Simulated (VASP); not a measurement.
Crystal: InGaAs2.

```
In Ga As
1.0
     0.00000    5.85550    5.85550
     5.85550    0.00000    5.85550
     5.85550    5.85550    0.00000
In Ga As
4 4 8
Cartesian
  0.0000 0.0000 0.0000
  2.9278 0.0000 2.9278
  0.0000 2.9278 2.9278
  5.8555 5.8555 5.8555
  2.9278 2.9278 0.0000
  5.8555 2.9278 2.9278
  2.9278 5.8555 2.9278
  2.9278 2.9278 5.8555
  1.4639 1.4639 1.4639
  4.3916 4.3916 1.4639
  4.3916 1.4639 4.3916
  7.3194 4.3916 4.3916
  1.4639 4.3916 4.3916
  4.3916 7.3194 4.3916
  4.3916 4.3916 7.3194
  7.3194 7.3194 7.3194
```

The cell comes from a database or a generator and needn't be the stable form of this composition.

```yaml
Program: VASP 6.6.1
Task: relaxation of cell and atoms
Functional: PBEsol
Potentials_or_basis: VASP PAW PBE potentials, release 64 (In_d, Ga_d, As)
Cutoff: 520 eV
k_mesh: 4 × 4 × 4
Occupations: gaussian, width 0.03 eV
Spin: no spin polarisation
```

At the start: pressure 1.6 GPa; volume 25.10 Å³/atom.

Question: How do energy, volume and symmetry change on relaxing?

Answer: Over 8 steps the energy falls by 36.0 meV/atom and the volume is 25.43 Å³/atom (+1.3 %); space group Ima2 (No. 46, to 0.05 Å).

The path:
| step | energy change (eV) | largest force (eV/Å) | pressure (GPa) | volume (Å³) |
| --- | --- | --- | --- | --- |
| 1 | 0.0000 | 1.3703 | 1.57 | 401.53 |
| 2 | -0.4497 | 0.5283 | -1.07 | 415.96 |
| 3 | -0.4661 | 0.3838 | -1.57 | 419.29 |
| 4 | -0.5718 | 0.1168 | 0.03 | 406.88 |
| 5 | -0.5718 | 0.1154 | 0.07 | 406.79 |
| 6 | -0.5746 | 0.0474 | 0.00 | 407.02 |
| 7 | -0.5751 | 0.0327 | -0.03 | 407.14 |
| 8 | -0.5753 | 0.0090 | 0.01 | 406.86 |

Final structure:
```cif
data_structure
_symmetry_space_group_name_H-M 'P 1'
_symmetry_Int_Tables_number 1
_cell_length_a 8.3144
_cell_length_b 8.3144
_cell_length_c 8.3262
_cell_angle_alpha 59.953
_cell_angle_beta 59.953
_cell_angle_gamma 60.047
_cell_volume 406.86
loop_
_atom_site_label
_atom_site_type_symbol
_atom_site_fract_x
_atom_site_fract_y
_atom_site_fract_z
_atom_site_occupancy
In1 In 0.99995 0.99995 0.99899 1
In2 In 0.00074 0.50074 0.99926 1
In3 In 0.50074 0.00074 0.99926 1
In4 In 0.49995 0.49995 0.50112 1
Ga1 Ga 0.99984 0.99984 0.50037 1
Ga2 Ga 0.00011 0.50011 0.49989 1
Ga3 Ga 0.50011 0.00011 0.49989 1
Ga4 Ga 0.49984 0.49984 0.99994 1
As1 As 0.11966 0.11966 0.14086 1
As2 As 0.12958 0.12958 0.61109 1
As3 As 0.13500 0.61512 0.13484 1
As4 As 0.11512 0.63500 0.61505 1
As5 As 0.61512 0.13500 0.13484 1
As6 As 0.63500 0.11512 0.61505 1
As7 As 0.61966 0.61966 0.11983 1
As8 As 0.62958 0.62958 0.62974 1
```

Caveat: the PAW data sets were made with another functional, which shifts forces and pressure a little.

The PBEsol cell relaxation behind this (16 atoms in its input) took 70 min of wall time on one MPI rank of AMD EPYC 9R14 (Zen 4). Command: `mpirun -np 1 vasp_std > vasp.out`. The host was shared with other jobs.
